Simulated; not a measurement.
InSbTe3 on the sites of the tetradymite structure (relaxed group C2/m): a relaxation of cell and atoms in a PAW code (PBE-D3(BJ)). It starts from a guessed cell.

```yaml
crystal:
  lattice:
    - [10.70871784, -2.16076245, 0.0]
    - [10.70871784, 2.16076245, 0.0]
    - [-0.87198009, 0.0, 7.43413634]
  atoms:
    - { symbol: Sb, position: [0.90630416, 0.90630416, 0.30210139] }
    - { symbol: In, position: [0.59369585, 0.59369585, 0.19789862] }
    - { symbol: Te, position: [0.17381932, 0.17381932, 0.39127311] }
    - { symbol: Te, position: [0.32618068, 0.32618068, 0.1087269] }
    - { symbol: Te, position: [0.0, 0.0, 0.0] }
    - { symbol: In, position: [0.40630415, 0.40630415, 0.80210138] }
    - { symbol: Sb, position: [0.09369585, 0.09369585, 0.69789862] }
    - { symbol: Te, position: [0.67381932, 0.67381932, 0.8912731] }
    - { symbol: Te, position: [0.82618068, 0.82618068, 0.60872689] }
    - { symbol: Te, position: [0.5, 0.5, 0.5] }
kpoints:
  mp_grid: { grid: [6, 6, 4] }
hamiltonian:
  xc: pbe
  dispersion: d3bj
scf:
  occupations: { method: fermi_dirac, width: 0.02 }
relax:
  f_tol: 0.005
  cell: {}
```

The trajectory has 7 recorded frames, each with positions in Å and forces in eV/Å. The last, and any step after a large change of cell, is solved on a basis re-selected at its cell; pressure is positive in compression.

Step 1: energy 0.0 meV/atom from step 1, largest force component 0.537 eV/Å, pressure -3.20 GPa
```xyz
10
Lattice="10.7087 -2.1608 0.0000 10.7087 2.1608 0.0000 -0.8720 0.0000 7.4341" Properties=species:S:1:pos:R:3:forces:R:3 pbc="T T T"
Sb   19.1473    0.0000    2.2459   -0.3661    0.0000    0.1633
In   12.5429    0.0000    1.4712    0.3326    0.0000    0.1657
Te    3.3816    0.0000    2.9088   -0.5369    0.0000   -0.0527
Te    6.8911    0.0000    0.8083    0.2642    0.0000   -0.0016
Te    0.0000    0.0000    0.0000    0.0000    0.0000    0.0000
In    8.0026    0.0000    5.9629   -0.3326    0.0000   -0.1657
Sb    1.3982    0.0000    5.1883    0.3661    0.0000   -0.1633
Te   13.6543    0.0000    6.6258   -0.2642    0.0000    0.0016
Te   17.1639    0.0000    4.5254    0.5369    0.0000    0.0527
Te   10.2727    0.0000    3.7171    0.0000    0.0000    0.0000
```

Step 2: energy -34.6 meV/atom from step 1, largest force component 0.334 eV/Å, pressure +1.07 GPa
```xyz
10
Lattice="10.1994 -2.1003 -0.0304 10.1994 2.1003 -0.0304 -0.8516 0.0000 7.1908" Properties=species:S:1:pos:R:3:forces:R:3 pbc="T T T"
Sb   18.1428    0.0000    2.1375    0.1940    0.0000   -0.0882
In   12.0060    0.0000    1.4075   -0.1567    0.0000   -0.0947
Te    3.2634    0.0000    2.7950    0.3335    0.0000   -0.0477
Te    6.4560    0.0000    0.7403   -0.2917    0.0000   -0.0747
Te    0.0000    0.0000    0.0000    0.0000    0.0000    0.0000
In    7.5413    0.0000    5.7225    0.1567    0.0000    0.0947
Sb    1.4045    0.0000    4.9925   -0.1940    0.0000    0.0882
Te   13.0913    0.0000    6.3897    0.2917    0.0000    0.0747
Te   16.2838    0.0000    4.3350   -0.3335    0.0000    0.0477
Te    9.7736    0.0000    3.5650    0.0000    0.0000    0.0000
```

Q: How does the relaxation go on, and where does it end?

A:
Step 3: energy -39.7 meV/atom from step 1, largest force component 0.100 eV/Å, pressure +0.32 GPa
```xyz
10
Lattice="10.0001 -2.1123 -0.0695 10.0001 2.1123 -0.0695 -0.8625 0.0000 7.2138" Properties=species:S:1:pos:R:3:forces:R:3 pbc="T T T"
Sb   17.7195    0.0000    2.0591    0.0624    0.0000    0.0270
In   11.8201    0.0000    1.3592   -0.0996    0.0000   -0.0035
Te    3.3182    0.0000    2.7913   -0.0964    0.0000    0.0499
Te    6.1972    0.0000    0.6994    0.0278    0.0000    0.0330
Te    0.0000    0.0000    0.0000    0.0000    0.0000    0.0000
In    7.3176    0.0000    5.7157    0.0996    0.0000    0.0035
Sb    1.4183    0.0000    5.0158   -0.0624    0.0000   -0.0270
Te   12.9405    0.0000    6.3755   -0.0278    0.0000   -0.0330
Te   15.8196    0.0000    4.2836    0.0964    0.0000   -0.0499
Te    9.5689    0.0000    3.5374    0.0000    0.0000    0.0000
```

Step 4: energy -41.4 meV/atom from step 1, largest force component 0.059 eV/Å, pressure -0.35 GPa
```xyz
10
Lattice="9.9504 -2.1388 -0.1051 9.9504 2.1388 -0.1051 -0.8832 0.0000 7.3117" Properties=species:S:1:pos:R:3:forces:R:3 pbc="T T T"
Sb   17.6536    0.0000    2.0170   -0.0180    0.0000    0.0590
In   11.7247    0.0000    1.3314    0.0384    0.0000    0.0418
Te    3.2362    0.0000    2.8251   -0.0119    0.0000    0.0138
Te    6.2005    0.0000    0.6884   -0.0106    0.0000   -0.0075
Te    0.0000    0.0000    0.0000    0.0000    0.0000    0.0000
In    7.2929    0.0000    5.7701   -0.0384    0.0000   -0.0418
Sb    1.3641    0.0000    5.0845    0.0180    0.0000   -0.0590
Te   12.8171    0.0000    6.4131    0.0106    0.0000    0.0075
Te   15.7815    0.0000    4.2764    0.0119    0.0000   -0.0138
Te    9.5088    0.0000    3.5507    0.0000    0.0000    0.0000
```

Step 5: energy -41.9 meV/atom from step 1, largest force component 0.013 eV/Å, pressure +0.03 GPa
```xyz
10
Lattice="9.9035 -2.1322 -0.1122 9.9035 2.1322 -0.1122 -0.8843 0.0000 7.2961" Properties=species:S:1:pos:R:3:forces:R:3 pbc="T T T"
Sb   17.5614    0.0000    2.0039    0.0037    0.0000    0.0041
In   11.6787    0.0000    1.3280    0.0032    0.0000    0.0007
Te    3.2372    0.0000    2.8242    0.0028    0.0000    0.0001
Te    6.1561    0.0000    0.6781   -0.0126    0.0000   -0.0031
Te    0.0000    0.0000    0.0000    0.0000    0.0000    0.0000
In    7.2439    0.0000    5.7437   -0.0032    0.0000   -0.0007
Sb    1.3612    0.0000    5.0679   -0.0037    0.0000   -0.0041
Te   12.7665    0.0000    6.3936    0.0126    0.0000    0.0031
Te   15.6855    0.0000    4.2475   -0.0028    0.0000   -0.0001
Te    9.4613    0.0000    3.5359    0.0000    0.0000    0.0000
```

Step 6: energy -41.9 meV/atom from step 1, largest force component 0.002 eV/Å, pressure 0.00 GPa
```xyz
10
Lattice="9.9064 -2.1321 -0.1128 9.9064 2.1321 -0.1128 -0.8850 0.0000 7.2956" Properties=species:S:1:pos:R:3:forces:R:3 pbc="T T T"
Sb   17.5659    0.0000    2.0025    0.0011    0.0000    0.0012
In   11.6835    0.0000    1.3271    0.0012    0.0000   -0.0010
Te    3.2389    0.0000    2.8244   -0.0017    0.0000    0.0005
Te    6.1553    0.0000    0.6775   -0.0018    0.0000   -0.0002
Te    0.0000    0.0000    0.0000    0.0000    0.0000    0.0000
In    7.2443    0.0000    5.7428   -0.0012    0.0000    0.0010
Sb    1.3619    0.0000    5.0675   -0.0011    0.0000   -0.0012
Te   12.7725    0.0000    6.3924    0.0018    0.0000    0.0002
Te   15.6888    0.0000    4.2456    0.0017    0.0000   -0.0005
Te    9.4639    0.0000    3.5350    0.0000    0.0000    0.0000
```

Step 7: energy -41.3 meV/atom from step 1, largest force component 0.002 eV/Å, pressure 0.00 GPa
```xyz
10
Lattice="9.9064 -2.1321 -0.1128 9.9064 2.1321 -0.1128 -0.8850 0.0000 7.2956" Properties=species:S:1:pos:R:3:forces:R:3 pbc="T T T"
Sb   17.5659    0.0000    2.0025    0.0011    0.0000    0.0012
In   11.6835    0.0000    1.3271    0.0013    0.0000   -0.0010
Te    3.2389    0.0000    2.8244   -0.0015    0.0000    0.0006
Te    6.1553    0.0000    0.6775   -0.0020    0.0000   -0.0002
Te    0.0000    0.0000    0.0000    0.0000    0.0000    0.0000
In    7.2443    0.0000    5.7428   -0.0013    0.0000    0.0010
Sb    1.3619    0.0000    5.0675   -0.0011    0.0000   -0.0012
Te   12.7725    0.0000    6.3924    0.0020    0.0000    0.0002
Te   15.6888    0.0000    4.2456    0.0015    0.0000   -0.0006
Te    9.4639    0.0000    3.5350    0.0000    0.0000    0.0000
```

In 6 steps the volume changed by -10.5 %; between the first SCF and the last, each on a basis chosen for its cell, the energy fell by 41.3 meV an atom. Final cell: it is monoclinic, C2/m (No. 12); conventional cell a = 19.814 Å, b = 4.264 Å, c = 7.349 Å, β = 97.6°, 30.78 Å³ an atom. Sb is surrounded by 6 Te at 2.92–3.16 Å; In is surrounded by 6 Te at 2.93–3.13 Å; Te is surrounded by 1 Sb at 2.92 Å and 2 In at 2.93 Å; Te is surrounded by 1 In at 2.98 Å and 2 Sb at 2.98 Å; Te is surrounded by 4 In at 3.13 Å and 2 Sb at 3.16 Å; Te is surrounded by 2 In at 3.13 Å and 4 Sb at 3.13 Å.

Command: `dft run input.yaml --threads 2 --pin off --max-ram 18432MiB --backend cpu --events-out ev --progress --plain --runs-dir out`. Wall time 3.1 min on 2 threads of AMD EPYC 7R13 Processor (Zen 3), on a shared host, load about 1.9 per core; peak host memory 1.5 GiB.

(Calculated; spin-unpolarised; the phase may be known or hypothetical.)

Where bands overlap the cell is a metal at that level, and these k meshes limit energies, forces and stress. Overlaps of a few tenths of an eV in semilocal functionals can be an artefact that a hybrid or GW lifts.
